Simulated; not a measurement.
# Yb vacancy in YbB6

Computed with a plane-wave PAW code (scalar-relativistic, PAW set soft_2): PBEsol, no spin polarisation, 420 eV cutoff, k-mesh 4×4×4 shifted by half a step.

The relaxed host crystal (Kohn–Sham gap 0.03 eV on this mesh):

```
Yb B
1.0
     4.09695    0.00000    0.00000
     0.00000    4.09695    0.00000
     0.00000    0.00000    4.09695
Yb B
1 6
Direct
  0.00000 0.00000 0.00000
  0.20018 0.50000 0.50000
  0.79982 0.50000 0.50000
  0.50000 0.50000 0.20018
  0.50000 0.50000 0.79982
  0.50000 0.20018 0.50000
  0.50000 0.79982 0.50000
```

Supercell of 28 atoms, rows of the matrix [[-1,1,1],[1,-1,1],[1,1,-1]] times the cell vectors; Yb vacancy at (0.000, 0.000, 0.000) in fractions of the cell above. Atoms are relaxed at the host's cell, from a start shaken by 0.03 Å near the defect. The cell loses 1 of its 4 Yb, so this is a heavily defective crystal.

Nearest atoms to the empty Yb site: in the perfect crystal B 3.01 Å, B 3.01 Å, B 3.01 Å, B 3.01 Å, B 3.01 Å, B 3.01 Å, B 3.01 Å, B 3.01 Å; relaxed B 3.00 Å, B 3.00 Å, B 3.00 Å, B 3.00 Å, B 3.00 Å, B 3.00 Å, B 3.00 Å, B 3.00 Å.

```
charge  gap of the cell on the mesh (eV)
     0                              0.00
```

Formation energy of the neutral defect: 4.91 eV, taking atoms from and to the elements' standard states (no corrections for gases), so it belongs to those chemical potentials alone.

Relaxed cell at charge 0:

```
YbB6 V_Yb charge 0
1.0
    -4.0970    4.0970    4.0970
     4.0970   -4.0970    4.0970
     4.0970    4.0970   -4.0970
Yb B
3 24
Direct
  0.5004 0.4995 0.9993
  0.5004 0.9995 0.4991
  0.0004 0.4995 0.4992
  0.4985 0.3484 0.3479
  0.0003 0.8501 0.3479
  0.0004 0.3484 0.8498
  0.5022 0.8501 0.8498
  0.5022 0.6508 0.6504
  0.0004 0.1489 0.6504
  0.0003 0.6507 0.1485
  0.4985 0.1490 0.1485
  0.3493 0.3485 0.4976
  0.8508 0.8500 0.5007
  0.8508 0.3485 0.9992
  0.3493 0.8500 0.9991
  0.6514 0.6506 0.5007
  0.1499 0.1491 0.4976
  0.1498 0.6506 0.9991
  0.6514 0.1491 0.9992
  0.3492 0.4980 0.3482
  0.8509 0.9997 0.3482
  0.8509 0.5011 0.8495
  0.3491 0.9993 0.8495
  0.6515 0.5011 0.6502
  0.1498 0.9993 0.6501
  0.1498 0.4980 0.1488
  0.6515 0.9997 0.1488
```

Caveats: 4f shell without a U, which puts 4f levels too near the Fermi level; small supercell, so energies and levels can be off by tenths of an eV; one random start near the defect, so other minima are possible.

Wall time of the runs, where recorded: PBEsol single point (28 atoms), 4.1 s; PBEsol cell relaxation (2 runs, 7 atoms), 4.7 to 5 s each; PBEsol relaxation (27 atoms), 3.6 min. They ran on 8 threads of Arm Neoverse N1. Launch command: `dft run input.yaml --threads 8 --pin off --max-ram 14336MiB --backend cpu --events-out ev --progress --plain --runs-dir out`. Each time covers all that its run computed. The machines were shared, so the times are rough. The program was a development build.
